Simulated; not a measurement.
**K3LuSi2O7: Core-level photoemission**

Cell: a structure deposited in the COD, ions relaxed with PBE at fixed cell; a hole's nearest image is 5.7 Å away.

Space group P6_3/mmc (No. 194); a = 5.7116, c = 13.8883 Å, γ = 120.00°.

| site | Wyckoff | site symmetry | x | y | z |
| --- | --- | --- | --- | --- | --- |
| K1 | 2b | -6m2 | 0.0000 | 0.0000 | 0.2500 |
| K3 | 4f | 3m. | 0.3333 | 0.6667 | 0.0926 |
| Lu7 | 2a | -3m. | 0.0000 | 0.0000 | 0.0000 |
| Si9 | 4f | 3m. | 0.6667 | 0.3333 | 0.1313 |
| O13 | 12k | .m. | 0.3539 | 0.1769 | 0.0955 |
| O25 | 2d | -6m2 | 0.6667 | 0.3333 | 0.2500 |

One atom of each set is listed.

The numbers come from a DFT calculation (PBE, plane waves and PAW, scalar-relativistic, 420 eV cutoff, Γ-centred 4×4×2 k-points, fixed occupations).

Each value is a total-energy difference between the cell with one core hole and the ground state (ΔSCF), the electron removed. The valence electrons get no spin in the cell with the hole, so they can't polarise against the unpaired core electron; that puts absolute values high, by some tenths of an eV and in some cases by about 1 eV. These are bare differences without image correction or alignment, so only shifts between sites of one element carry meaning.

Question: How far do the K 2p, O 1s lines of the distinct sites lie apart?

Answer: 

| line | atom | first shell | shift from the lowest of its kind (eV) |
| --- | --- | --- | --- |
| K 2p | 1 | 9 O at 2.77–3.30 Å | 0.00 |
| K 2p | 3 | 9 O at 2.86–3.04 Å | 0.53 |
| O 1s | 13 | 1 Si at 1.63 Å, 1 Lu at 2.20 Å, angle 161°; also 4 K at 2.77–3.04 Å | 0.00 |
| O 1s | 25 | 2 Si at 1.65 Å, angle 180°; also 3 K at 3.30 Å | 0.91 |

Shifts between sites are good to a few tenths of an eV; absolute PBE values can be off by an eV or more. Multiplets, satellites and widths aren't calculated.

Run time: the run behind this (26 atoms in its input) took 8.4 min on one thread of Arm Neoverse V1. The command was `dft run input.yaml --threads 1 --pin off --max-ram 3072MiB --backend cpu --events-out ev --progress --plain --runs-dir out`. The host was shared, and the program was a development build.
